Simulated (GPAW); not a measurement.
# Core-hole calculation of the O K edge in MgO (Periclase, Fm-3m), part 2 of 3

Aim: the dependence of the O K near-edge features of MgO (Periclase, Fm-3m) on volume.

GPAW 26.7.0; X-ray absorption from dipole matrix elements to empty bands, plane-wave PAW RPBE.

So far. Step 2 (The field without a hole): The mesh shows a gap of 4.86 eV, so the hole is first treated in a charged cell, without the excited electron.

The database entry behind the starting cell differs from later determinations by our own check (about 0.1 % long), so it need not match the best structure at ambient conditions.

### 4. Spectrum with FCH, O atom 2

The holes are 6.0 Å apart. In GPAW the data set carries the hole's charge, so charge=0 means a charged cell and charge=-1 a neutral one. The excited electron is left out and a uniform background balances the charge. After the field has converged, empty bands are computed with the density fixed and the dipole matrix elements are summed.

The absorber has 6 Mg at 2.11 Å (octahedral, site symmetry m-3m).

Contents of xas.py:

```python
import numpy as np
from ase import Atoms
from ase.parallel import parprint, paropen
from gpaw import GPAW, PW, FermiDirac, Mixer, MixerDif, setup_paths
from gpaw.test import gen
setup_paths.insert(0, '.')
gen('O', name='fch1s', xcname='RPBE', corehole=(1, 0, 1), write_xml=True)
from gpaw.mpi import world
world.barrier()

atoms = Atoms('Mg8O8',
    cell=[[0, 4.217, 4.217],
     [4.217, 0, 4.217],
     [4.217, 4.217, 0]],
    scaled_positions=[[0, 0, 0],
     [0, 0, 0.5],
     [0, 0.5, 0],
     [0.5, 0, 0],
     [0, 0.5, 0.5],
     [0.5, 0, 0.5],
     [0.5, 0.5, 0],
     [0.5, 0.5, 0.5],
     [0.25, 0.25, 0.25],
     [0.25, 0.25, 0.75],
     [0.25, 0.75, 0.25],
     [0.75, 0.25, 0.25],
     [0.25, 0.75, 0.75],
     [0.75, 0.25, 0.75],
     [0.75, 0.75, 0.25],
     [0.75, 0.75, 0.75]],
    pbc=True)
atoms.calc = calc = GPAW(legacy_gpaw=True, mode=PW(500, force_complex_dtype=True), xc='RPBE', setups={8: 'fch1s'},
    kpts={'size': (4, 4, 4), 'gamma': True}, occupations=FermiDirac(0.02),
    charge=0, mixer=Mixer(0.1, 5, 50), maxiter=150,
    convergence={'density': 0.0001, 'eigenstates': 1e-6}, txt='scf.txt')
energy = atoms.get_potential_energy() + calc.get_reference_energy()
ef = calc.get_fermi_level()
out = dict(energy=energy, fermi=ef, forces=atoms.get_forces().tolist())
parprint(f'all-electron energy {energy:.4f} eV, Fermi level {ef:.4f} eV')
ev = np.array([[calc.get_eigenvalues(k, s) for k in range(len(calc.get_ibz_k_points()))] for s in range(calc.get_number_of_spins())])
out['homo'], out['lumo'], out['counts'] = ev[ev < ef].max(), ev[ev > ef].min(), sorted(set((ev < ef).sum((0, 2)).tolist()))
out['filled'] = (ev[:, 0] < ef).sum(1).tolist()

from ase.units import Ha
from gpaw.xas import dipole_matrix_elements
nb = int(calc.get_number_of_electrons() / 2) + 92
top, nb = nb, nb + 8 + nb // 12
nscf = calc.fixed_density(kpts={'size': (5, 5, 5), 'gamma': True}, nbands=nb,
    convergence={'bands': top, 'eigenstates': 5e-3}, maxiter=60, txt='nscf.txt')
cell = atoms.cell.array
ops = [cell.T @ U.T @ np.linalg.inv(cell.T) for U in nscf.wfs.kd.symmetry.op_scc]
filled = [64]  # bands filled in the ground state, by spin
E = np.arange(-6, 34, 0.1)
fwhm = np.interp(E, [4, 25], [0.9, 3.5])
Y, X, zero, highest = 0, 0, 1e9, 1e9
for spin in range(nscf.get_number_of_spins()):
    wfs = nscf.wfs
    mine = wfs.bd.get_slice()  # this rank's bands
    A = dipole_matrix_elements(wfs.setups[8])
    eps = np.zeros((wfs.kd.nibzkpts, nb))
    d = np.zeros((3, A.shape[1], wfs.kd.nibzkpts, nb), complex)
    for kpt in wfs.kpt_u:
        if kpt.s == spin and 8 in kpt.P_ani:
            eps[kpt.k, mine] = kpt.eps_n * Ha
            d[:, :, kpt.k, mine] = (kpt.weight * wfs.nspins / 2) ** 0.5 * np.inner(A, kpt.P_ani[8])
    world.sum(eps)
    world.sum(d)
    T = np.einsum('amkn,bmkn->abkn', d, d.conj()).real
    T = sum(np.einsum('ai,ijkn,bj->abkn', R, T, R) for R in ops) / len(ops)
    empty = np.ones_like(eps, bool) & (np.arange(nb) >= filled[spin])
    zero, highest = min(zero, eps[empty].min()), min(highest, eps[:, top - 1].min())
    lines = [(eps, T, empty)] if spin == 0 else lines + [(eps, T, empty)]
for eps, T, empty in lines:
    f = np.einsum('aakn->akn', T).reshape(3, -1)
    x = eps.ravel() - zero
    w = np.interp(x, E, fwhm) / 2.35482
    g = np.exp(-0.5 * ((E[:, None] - x) / w) ** 2) / (w * (2 * np.pi) ** 0.5)
    Y = Y + (f * empty.ravel()) @ g.T
    X = X + (f * ~empty.ravel()) @ g.T
out.update(E=E.round(2).tolist(), xas=Y.tolist(), xes=X.tolist(), zero=zero, valid=highest - zero, nk=len(eps), nb=nb)
for i in range(0, len(E), 10):
    parprint(f'{E[i]:7.2f}', *(f'{v:10.3e}' for v in Y[:, i]))
import json
with paropen('out.json', 'w') as f:
    json.dump(out, f)
```

The run is started by

```
OMP_NUM_THREADS=1 mpirun -n 4 gpaw python xas.py
```

Numbers of over 12 decimals in the logs are rounded to 6 here.

The log of the run:

```text
Input parameters:
  convergence: {density: 0.0001,
                eigenstates: 1e-06}
  kpts: {gamma: True,
         size: (4, 4, 4)}
  maxiter: 150
  mixer: {backend: pulay,
          beta: 0.1,
          method: separate,
          nmaxold: 5,
          weight: 50}
  mode: {ecut: 500.0,
         force_complex_dtype: True,
         name: pw}
  occupations: {fixmagmom: False,
                name: fermi-dirac,
                width: 0.02}
  setups: {8: fch1s}
  xc: RPBE

Initialize ...

[... PAW data sets ...]

Reference energy: -59409.648875  # eV

Spin-paired calculation

[... convergence settings ...]
Symmetries present (total): 24
  [... symmetry matrices ...]

64 k-points: 4 x 4 x 4 Monkhorst-Pack grid + [1/8,1/8,1/8]
8 k-points in the irreducible part of the Brillouin zone
       k-points in crystal coordinates                weights
   0:     0.00000000    0.00000000    0.00000000          1/64
   1:     0.25000000    0.25000000    0.00000000          6/64
   2:     0.25000000    0.25000000    0.25000000          8/64
   3:     0.50000000    0.25000000   -0.25000000          6/64
   4:     0.50000000    0.25000000    0.25000000         12/64
   5:     0.50000000    0.50000000    0.00000000          3/64
   6:     0.50000000    0.50000000    0.25000000         24/64
   7:     0.50000000    0.50000000    0.50000000          4/64

Wave functions: Plane wave expansion
  Cutoff energy: 500.000 eV
  Number of coefficients (min, max): 3787, 3839
  Pulay-stress correction: 0.000000 eV/Ang^3 (de/decut=0.000000)
  Using FFTW library
  Wavefunction extrapolation:
    Improved wavefunction reuse through dual PAW basis

Occupation numbers: Fermi-Dirac:
  width: 0.0200  # eV

Eigensolver
   Davidson(niter=2)

Densities:
  Coarse grid: 32*32*32 grid
  Fine grid: 64*64*64 grid
  Total Charge: 1.000000

Density mixing:
  Method: separate
  Backend: pulay
  Linear mixing parameter: 0.1
  old densities: 5
  Width of damping distribution: 1.1
  Damping of long wavelength oscillations: 50

[... Hamiltonian set-up ...]
Number of atoms: 16
Number of atomic orbitals: 96
Number of bands in calculation: 81
Number of valence electrons: 128
Bands to converge: occupied

... initialized

Initializing position-dependent things.

Density initialized from atomic densities
Creating initial wave functions:
  81 bands from LCAO basis set

                          O
                    O
                     O

               O    Mg   O
             Mg   O
               Mg   O
        Mg   O    Mg

            Mg
             Mg
       Mg

Atomic positions and initial magnetic moments

Positions:
   0 Mg     0.000000    0.000000    0.000000    ( 0.0000,  0.0000,  0.0000)
   1 Mg     2.108500    2.108500    0.000000    ( 0.0000,  0.0000,  0.0000)
   2 Mg     2.108500    0.000000    2.108500    ( 0.0000,  0.0000,  0.0000)
   3 Mg     0.000000    2.108500    2.108500    ( 0.0000,  0.0000,  0.0000)
   4 Mg     4.217000    2.108500    2.108500    ( 0.0000,  0.0000,  0.0000)
   5 Mg     2.108500    4.217000    2.108500    ( 0.0000,  0.0000,  0.0000)
   6 Mg     2.108500    2.108500    4.217000    ( 0.0000,  0.0000,  0.0000)
[...]
13 O      4.217000    6.325500    4.217000    ( 0.0000,  0.0000,  0.0000)
  14 O      4.217000    4.217000    6.325500    ( 0.0000,  0.0000,  0.0000)
  15 O      6.325500    6.325500    6.325500    ( 0.0000,  0.0000,  0.0000)

Unit cell:
           periodic     x           y           z      points  spacing
  1. axis:    yes    0.000000    4.217000    4.217000    32     0.1522
  2. axis:    yes    4.217000    0.000000    4.217000    32     0.1522
  3. axis:    yes    4.217000    4.217000    0.000000    32     0.1522

  Lengths:   5.963739   5.963739   5.963739
  Angles:   60.000000  60.000000  60.000000

Effective grid spacing dv^(1/3) = 0.1660

iter:   1  -123.884835
iter:   2  -118.838039   -0.44  -1.03
iter:   3  -112.659541   -0.48  -1.14
iter:   4  -112.859986   -0.63  -1.39
iter:   5  -113.112418   -0.87  -1.62
iter:   6  -112.747383   -1.55  -1.84
iter:   7  -112.768907   -1.84  -2.60
iter:   8  -112.786193c  -2.34  -2.32
iter:   9  -112.768356c  -3.26  -2.25
iter:  10  -112.744433c  -3.84  -2.33
iter:  11  -112.744300c  -4.66  -2.49
iter:  12  -112.747030c  -4.14  -2.50
iter:  13  -112.728210c  -2.73  -2.46
iter:  14  -112.728824c  -3.53  -2.81
iter:  15  -112.728736c  -4.54  -2.94
iter:  16  -112.728403c  -4.51  -3.05
iter:  17  -112.728421c  -4.64  -3.30
iter:  18  -112.728358c  -5.41  -3.68
iter:  19  -112.728361c  -6.22c -3.88
iter:  20  -112.728362c  -6.47c -4.00c

Converged after 20 iterations.

Dipole moment: (-1.061467, -1.061467, -1.061467) |e|*Ang

Energy contributions relative to reference atoms: (reference = -59409.648875)

Kinetic:        +85.229736
Potential:      -87.553702
External:        +0.000000
XC:            -110.675596
Entropy (-ST):   -0.000000
Local:           +0.271201
SIC:             +0.000000
--------------------------
Free energy:   -112.728362
Extrapolated:  -112.728362

Showing only first 2 kpts
 Kpt  Band  Eigenvalues  Occupancy
  0    62      5.27035    2.00000
  0    63      5.27035    2.00000
  0    64      9.46599    0.00000
  0    65     12.67759    0.00000

  1    62      5.10714    2.00000
  1    63      5.10770    2.00000
  1    64     10.56795    0.00000
[...]
Fermi level: 6.06642

Gap: 4.196 eV
Transition (v -> c):
  (s=0, k=0, n=63, [0.00, 0.00, 0.00]) -> (s=0, k=0, n=64, [0.00, 0.00, 0.00])
No difference between direct/indirect transitions

Forces in eV/Ang:
  0 Mg   -0.00000    0.00000    0.00000
  1 Mg    0.00000    0.00000   -2.06145
  2 Mg   -0.00000   -2.06145   -0.00000
  3 Mg   -2.06145   -0.00000    0.00000
  4 Mg    2.06145    0.00000   -0.00000
  5 Mg   -0.00000    2.06145    0.00000
  6 Mg    0.00000    0.00000    2.06145
[...]
13 O     0.00000    0.00000    0.00000
 14 O     0.00000   -0.00000    0.00000
 15 O    -0.00000   -0.00000   -0.00000
Scalar-relativistic atomic RPBE calculation for O (Oxygen, Z=8)
Core hole in 1s state (1s occupation: 1.0)
300 radial gridpoints.
|------------------------------------------------|
|------------------------------------------------|
[... the atom generator's iteration count ...]

Energy contributions:
-------------------------
Kinetic:      +54.543610
XC:            -6.285798
Potential:   -102.930262
-------------------------
Total:        -54.672450

state      eigenvalue         ekin         rmax
-----------------------------------------------
1s^1.0 :   -21.912445    31.075270        0.126
2s^2.0 :    -1.612178     4.122582        0.796
2p^4.0 :    -1.060635     3.805794        0.687
-----------------------------------------------
(units: Bohr and Hartree)

Generating PAW setup
Kinetic energy of the core from tauc = 31.100918
Cutoffs:
rc(s)=1.300
rc(p)=1.130
rc(d)=1.170
rc(vbar)=1.300
rc(comp)=1.260
rc(nct)=1.300

Kinetic energy of the core states: 31.075270
Charge: 1.0
Core electrons: 1.0
Valence electrons: 6.0
Pseudo-core charge: 0.000186
Shape function alpha=6.299
Pseudo-electron charge 5.293378
state    eigenvalue         norm
--------------------------------
2s(2) :    -1.612178     1.066371
*s    :    -0.612178
2p(4) :    -1.060635     0.790113
*p    :    -0.060635
*d    :     0.000000
--------------------------------

Diagonalizing with gridspacing h=0.050

state   all-electron     PAW
-------------------------------
2s:      -1.612178    -1.613629
2p:      -1.060635    -1.066899
*d:                   -0.062946
*f:                   -0.013567
-------------------------------
all-electron energy -59522.3772 eV, Fermi level 6.0664 eV
[...]
31.00  3.472e-05  3.472e-05  3.472e-05
  32.00  4.084e-05  4.084e-05  4.084e-05
  33.00  4.414e-05  4.414e-05  4.414e-05
```

It took 41 s on 4 MPI ranks of Intel Xeon Gold 6455B (Sapphire Rapids), shared host; peak memory 0.32 GiB.

The O K spectrum, O atom 2, full core hole (charged cell) (energy from the lowest empty level; intensity scaled to a mean of 1 over the first 20 eV):

| E (eV) | intensity |
| --- | --- |
| -2.0 | 0.00 |
| -1.0 | 0.00 |
| 0.0 | 0.01 |
| 1.0 | 0.10 |
| 2.0 | 0.30 |
| 3.0 | 1.02 |
| 4.0 | 2.27 |
| 5.0 | 2.61 |
| 6.0 | 2.31 |
| 7.0 | 3.36 |
| 8.0 | 1.15 |
| 9.0 | 0.29 |
| 10.0 | 0.25 |
| 11.0 | 0.32 |
| 12.0 | 0.79 |
| 13.0 | 1.15 |
| 14.0 | 1.04 |
| 15.0 | 0.72 |
| 16.0 | 0.49 |
| 17.0 | 0.46 |
| 18.0 | 0.49 |
| 19.0 | 0.48 |
| 20.0 | 0.54 |
| 21.0 | 0.78 |
| 22.0 | 1.15 |
| 23.0 | 1.45 |
| 24.0 | 1.47 |
| 25.0 | 1.20 |
| 26.0 | 0.81 |
| 27.0 | 0.53 |
| 28.0 | 0.42 |
| 29.0 | 0.42 |

Main maxima below 24 eV (height): 4.8 eV (2.64), 6.9 eV (3.38), 13.2 eV (1.15) and 23.6 eV (1.50). A K edge sees empty p states on the absorber.

The hole costs E(hole) − E(ground) = 531.23 eV, and the lowest empty level of the hole cell on the spectrum's mesh lies at 9.47 eV, which puts the zero at 540.70 eV. One term is added: -8.91 eV, since the hole is spin-paired here and a spin-polarised one costs that much less in the free atom (computed apart). The photon energy is then 531.79 eV. The functional and the charged cell's background leave an error of a few eV in such absolute values.

### 5. Reference energy of the supercell

The cell changes for the next run, so it gets a reference energy of its own.

The cell differs from the one that the last finished run ended in (a 5.964 → 5.842 Å, b 5.964 → 5.842 Å, c 5.964 → 5.842 Å).

Contents of scf.py:

```python
import numpy as np
from ase import Atoms
from ase.parallel import parprint, paropen
from gpaw import GPAW, PW, FermiDirac, Mixer, MixerDif, setup_paths
from gpaw.test import gen
setup_paths.insert(0, '.')
gen('O', name='nch1s', xcname='RPBE', corehole=(1, 0, 0), write_xml=True)
from gpaw.mpi import world
world.barrier()

atoms = Atoms('Mg8O8',
    cell=[[0, 4.13091462, 4.13091462],
     [4.13091462, 0, 4.13091462],
     [4.13091462, 4.13091462, 0]],
    scaled_positions=[[0, 0, 0],
     [0, 0, 0.5],
     [0, 0.5, 0],
     [0.5, 0, 0],
     [0, 0.5, 0.5],
     [0.5, 0, 0.5],
     [0.5, 0.5, 0],
     [0.5, 0.5, 0.5],
     [0.25, 0.25, 0.25],
     [0.25, 0.25, 0.75],
     [0.25, 0.75, 0.25],
     [0.75, 0.25, 0.25],
     [0.25, 0.75, 0.75],
     [0.75, 0.25, 0.75],
     [0.75, 0.75, 0.25],
     [0.75, 0.75, 0.75]],
    pbc=True)
atoms.calc = calc = GPAW(legacy_gpaw=True, mode=PW(500, force_complex_dtype=True), xc='RPBE', setups={8: 'nch1s'},
    kpts={'size': (4, 4, 4), 'gamma': True}, occupations=FermiDirac(0.02),
    charge=0, mixer=Mixer(0.1, 5, 50), maxiter=150,
    convergence={'density': 0.0001, 'eigenstates': 1e-6}, txt='scf.txt')
energy = atoms.get_potential_energy() + calc.get_reference_energy()
ef = calc.get_fermi_level()
out = dict(energy=energy, fermi=ef, forces=atoms.get_forces().tolist())
parprint(f'all-electron energy {energy:.4f} eV, Fermi level {ef:.4f} eV')
ev = np.array([[calc.get_eigenvalues(k, s) for k in range(len(calc.get_ibz_k_points()))] for s in range(calc.get_number_of_spins())])
out['homo'], out['lumo'], out['counts'] = ev[ev < ef].max(), ev[ev > ef].min(), sorted(set((ev < ef).sum((0, 2)).tolist()))
out['filled'] = (ev[:, 0] < ef).sum(1).tolist()
import json
with paropen('out.json', 'w') as f:
    json.dump(out, f)
```

The run is started by

```
OMP_NUM_THREADS=1 mpirun -n 4 gpaw python scf.py
```

The log of the run:

```text
Input parameters:
  convergence: {density: 0.0001,
                eigenstates: 1e-06}
  kpts: {gamma: True,
         size: (4, 4, 4)}
  maxiter: 150
  mixer: {backend: pulay,
          beta: 0.1,
          method: separate,
          nmaxold: 5,
          weight: 50}
  mode: {ecut: 500.0,
         force_complex_dtype: True,
         name: pw}
  occupations: {fixmagmom: False,
                name: fermi-dirac,
[...]
--------------------------------
2s(2) :    -0.883499     1.082694
*s    :     0.116501
2p(4) :    -0.330146     0.880085
*p    :     0.669854
*d    :     0.000000
--------------------------------

Diagonalizing with gridspacing h=0.050

state   all-electron     PAW
-------------------------------
2s:      -0.883499    -0.884611
2p:      -0.330146    -0.333898
*d:                    0.049600
*f:                    0.077138
-------------------------------
all-electron energy -60052.6912 eV, Fermi level 6.9719 eV
[key lines of the parts left out:]
Converged after 24 iterations.
Dipole moment: (0.000000, 0.000000, 0.000000) |e|*Ang
Free energy:    -87.776182
Fermi level: 6.97193
```

Elapsed: 26 s, on 4 MPI ranks; peak memory 0.3 GiB; 1.7 min of CPU time.

Reference energy: -60052.691 eV with the cores included.

### 6. Spectrum with FCH, O atom 2

Shorter bonds are expected to push antibonding states and scattering resonances up, and longer ones down; the cell is scaled to test that.

Changed against the first core-hole run: volume scale from 1 to 0.94.

xas.py, as its differences from that of step 4:

```diff
@@ -11,5 +11,5 @@
 atoms = Atoms('Mg8O8',
-    cell=[[0, 4.217, 4.217],
-     [4.217, 0, 4.217],
-     [4.217, 4.217, 0]],
+    cell=[[0, 4.13091462, 4.13091462],
+     [4.13091462, 0, 4.13091462],
+     [4.13091462, 4.13091462, 0]],
     scaled_positions=[[0, 0, 0],
@@ -45,3 +45,3 @@
 from gpaw.xas import dipole_matrix_elements
-nb = int(calc.get_number_of_electrons() / 2) + 92
+nb = int(calc.get_number_of_electrons() / 2) + 87
 top, nb = nb, nb + 8 + nb // 12
```

The run is started by

```
OMP_NUM_THREADS=1 mpirun -n 4 gpaw python xas.py
```

The log of the run:

```text
Input parameters:
  convergence: {density: 0.0001,
                eigenstates: 1e-06}
  kpts: {gamma: True,
         size: (4, 4, 4)}
  maxiter: 150
  mixer: {backend: pulay,
          beta: 0.1,
          method: separate,
          nmaxold: 5,
          weight: 50}
  mode: {ecut: 500.0,
         force_complex_dtype: True,
         name: pw}
  occupations: {fixmagmom: False,
                name: fermi-dirac,
[...]
*p    :    -0.060635
*d    :     0.000000
--------------------------------

Diagonalizing with gridspacing h=0.050

state   all-electron     PAW
-------------------------------
2s:      -1.612178    -1.613629
2p:      -1.060635    -1.066899
*d:                   -0.062946
*f:                   -0.013567
-------------------------------
all-electron energy -59522.0174 eV, Fermi level 6.6832 eV
[...]
32.00  3.498e-05  3.498e-05  3.498e-05
  33.00  4.091e-05  4.091e-05  4.091e-05
[key lines of the parts left out:]
Converged after 21 iterations.
Dipole moment: (-1.040611, -1.040611, -1.040611) |e|*Ang
Free energy:   -112.368488
Fermi level: 6.68319
```

The job ended after 40 s (4 MPI ranks; peak memory 0.32 GiB; 2.6 min of CPU time).

| E (eV) | first run | this run |
| --- | --- | --- |
| -2.0 | 0.00 | 0.00 |
| -1.0 | 0.00 | 0.00 |
| 0.0 | 0.01 | 0.01 |
| 1.0 | 0.10 | 0.11 |
| 2.0 | 0.30 | 0.31 |
| 3.0 | 1.02 | 1.11 |
| 4.0 | 2.27 | 2.40 |
| 5.0 | 2.61 | 2.59 |
| 6.0 | 2.31 | 2.39 |
| 7.0 | 3.36 | 3.12 |
| 8.0 | 1.15 | 1.11 |
| 9.0 | 0.29 | 0.33 |
| 10.0 | 0.25 | 0.29 |
| 11.0 | 0.32 | 0.30 |
| 12.0 | 0.79 | 0.67 |
| 13.0 | 1.15 | 1.09 |
| 14.0 | 1.04 | 1.09 |
| 15.0 | 0.72 | 0.83 |
| 16.0 | 0.49 | 0.54 |
| 17.0 | 0.46 | 0.45 |
| 18.0 | 0.49 | 0.47 |
| 19.0 | 0.48 | 0.45 |
| 20.0 | 0.54 | 0.46 |
| 21.0 | 0.78 | 0.60 |
| 22.0 | 1.15 | 0.92 |
| 23.0 | 1.45 | 1.29 |
| 24.0 | 1.47 | 1.48 |
| 25.0 | 1.20 | 1.38 |
| 26.0 | 0.81 | 1.04 |
| 27.0 | 0.53 | 0.69 |
| 28.0 | 0.42 | 0.48 |

The scaled spectrum changes by 7 % r.m.s. The highest intensity below 16 eV goes from 6.9 eV (3.38) to 6.9 eV (3.15).

The photon energy of the zero moves by +0.59 eV.

### 7. Reference energy of the supercell

The cell changes for the next run, so it gets a reference energy of its own.

The cell differs from the one that the last finished run ended in (a 5.842 → 5.903 Å, b 5.842 → 5.903 Å, c 5.842 → 5.903 Å).

scf.py, as its differences from that of step 5:

```diff
@@ -11,5 +11,5 @@
 atoms = Atoms('Mg8O8',
-    cell=[[0, 4.13091462, 4.13091462],
-     [4.13091462, 0, 4.13091462],
-     [4.13091462, 4.13091462, 0]],
+    cell=[[0, 4.17440113, 4.17440113],
+     [4.17440113, 0, 4.17440113],
+     [4.17440113, 4.17440113, 0]],
     scaled_positions=[[0, 0, 0],
```

The run is started by

```
OMP_NUM_THREADS=1 mpirun -n 4 gpaw python scf.py
```

The log of the run:

```text
Input parameters:
  convergence: {density: 0.0001,
                eigenstates: 1e-06}
  kpts: {gamma: True,
         size: (4, 4, 4)}
  maxiter: 150
  mixer: {backend: pulay,
          beta: 0.1,
          method: separate,
          nmaxold: 5,
          weight: 50}
  mode: {ecut: 500.0,
         force_complex_dtype: True,
         name: pw}
  occupations: {fixmagmom: False,
                name: fermi-dirac,
[...]
--------------------------------
2s(2) :    -0.883499     1.082694
*s    :     0.116501
2p(4) :    -0.330146     0.880085
*p    :     0.669854
*d    :     0.000000
--------------------------------

Diagonalizing with gridspacing h=0.050

state   all-electron     PAW
-------------------------------
2s:      -0.883499    -0.884611
2p:      -0.330146    -0.333898
*d:                    0.049600
*f:                    0.077138
-------------------------------
all-electron energy -60053.2382 eV, Fermi level 6.6823 eV
[key lines of the parts left out:]
Converged after 24 iterations.
Dipole moment: (0.000000, 0.000000, 0.000000) |e|*Ang
Free energy:    -88.323187
Fermi level: 6.68231
```

The job ended after 24 s (4 MPI ranks; peak memory 0.3 GiB).

Reference energy: -60053.238 eV with the cores included.

(Continued in part 3 of 3.)

[Banner, clock and machine lines of the logs are left out without a mark of their own.]

[Logs are printed without paths, hosts, clocks, repeated set-up lines and the standing remarks that a program may print on its own settings, such as how far it seeks lower states.]

[Hosts, paths, dates, database ids (printed as entryN), source tags and the programs' standing remarks are cut or masked in the printed files.]

[Lists of maxima count a maximum above −3 eV only where it reaches 4 % of the highest in the window and stands out from its surroundings by 2 % of it (1.5 % where it reaches 55 %); shoulders and weaker maxima are passed over, and of the rest the first, up to two pre-edge ones and the few strongest are named.]
